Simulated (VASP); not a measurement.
# InGaN$_{2}$ in VASP 6.6.1, single-point calculation

INCAR

```
NBANDS = 26
LWAVE = .FALSE.
NELM = 84
LREAL = .FALSE.
GGA = PE
IBRION = -1
NSW = 0
PREC = Accurate
SIGMA = 0.05
LASPH = .TRUE.
EDIFF = 1E-7
LCHARG = .FALSE.
ISIF = 2
ENCUT = 520
ISMEAR = -1
```

KPOINTS

```
KPOINTS created by Atomic Simulation Environment
0
Monkhorst-Pack
8 8 8
0 0 0
```

POSCAR

```
Ga In N
 1.0000000000000000
     1.6771431273438184    0.9682990360414843    5.5235296960163058
    -1.6771431273438184    0.9682990360414843    5.5235296960163058
     0.0000000000000000   -1.9365980720829685    5.5235296960163058
 Ga  In  N
   1   1   2
Cartesian
  1.6771431273438184  0.9682990360414842  5.5064227419356051
 -0.0000000000000000  0.0000000000000000  8.2765421041966842
 -0.0000000000000000 -0.0000000000000000  6.1048101186065225
  0.0000000000000001 -0.0000000000000001 14.6342856353631028
```

The recommended PBE PAW datasets give the neutral cell 36 valence electrons.

Command

```
mpirun -np 1 vasp_std
```

Task: How does this run end, and what does it give?

Result: It converged. Results: gap between bands v and c on the k mesh 0.45 eV; least direct gap on the k mesh 0.45 eV; pressure 5.0 GPa; largest force 0.09 eV/Å. Band v is the last that the valence electrons fill when counted band by band, and c is the next.

OSZICAR

```
N       E                     dE             d eps       ncg     rms          rms(c)
DAV:   1     0.302703558749E+03    0.30270E+03   -0.17968E+04  3436   0.224E+03
DAV:   2     0.125410820399E+02   -0.29016E+03   -0.27523E+03  3340   0.458E+02
DAV:   3    -0.252730400065E+02   -0.37814E+02   -0.37144E+02  3658   0.152E+02
DAV:   4    -0.268107857776E+02   -0.15377E+01   -0.15275E+01  3850   0.321E+01
DAV:   5    -0.268538302908E+02   -0.43045E-01   -0.42988E-01  3970   0.532E+00    0.134E+01
DAV:   6    -0.224628862035E+02    0.43909E+01   -0.12215E+01  5362   0.512E+01    0.727E+00
DAV:   7    -0.225446038785E+02   -0.81718E-01   -0.15383E+00  3324   0.100E+01    0.296E+00
DAV:   8    -0.225208629696E+02    0.23741E-01   -0.10550E-01  4822   0.373E+00    0.129E+00
DAV:   9    -0.225140149337E+02    0.68480E-02   -0.19474E-02  4846   0.221E+00    0.281E-01
DAV:  10    -0.225141673193E+02   -0.15239E-03   -0.25607E-03  4150   0.501E-01    0.151E-01
DAV:  11    -0.225145381567E+02   -0.37084E-03   -0.12057E-03  4704   0.335E-01    0.788E-02
DAV:  12    -0.225144943567E+02    0.43800E-04   -0.20849E-04  5096   0.196E-01    0.200E-02
DAV:  13    -0.225144997387E+02   -0.53820E-05   -0.40269E-05  3336   0.481E-02    0.893E-03
DAV:  14    -0.225144996421E+02    0.96676E-07   -0.29388E-06  4250   0.149E-02    0.238E-03
DAV:  15    -0.225144998414E+02   -0.19935E-06   -0.47562E-07  4018   0.846E-03    0.122E-03
DAV:  16    -0.225144997622E+02    0.79171E-07   -0.69895E-08  2664   0.282E-03
   1 F= -.22514500E+02 E0= -.22514453E+02  d E =-.942250E-04
```

The shifted mesh misses Γ, so a band edge there is missed.

On sound settings PBE gives a gap of 0.21 eV on its mesh and a pressure of 5.0 GPa for the intended cell.

The VASP run behind this (4 atoms in its input) took 3.6 min of wall time on one MPI rank of Intel Xeon Platinum 8488C. The host was shared with other jobs.
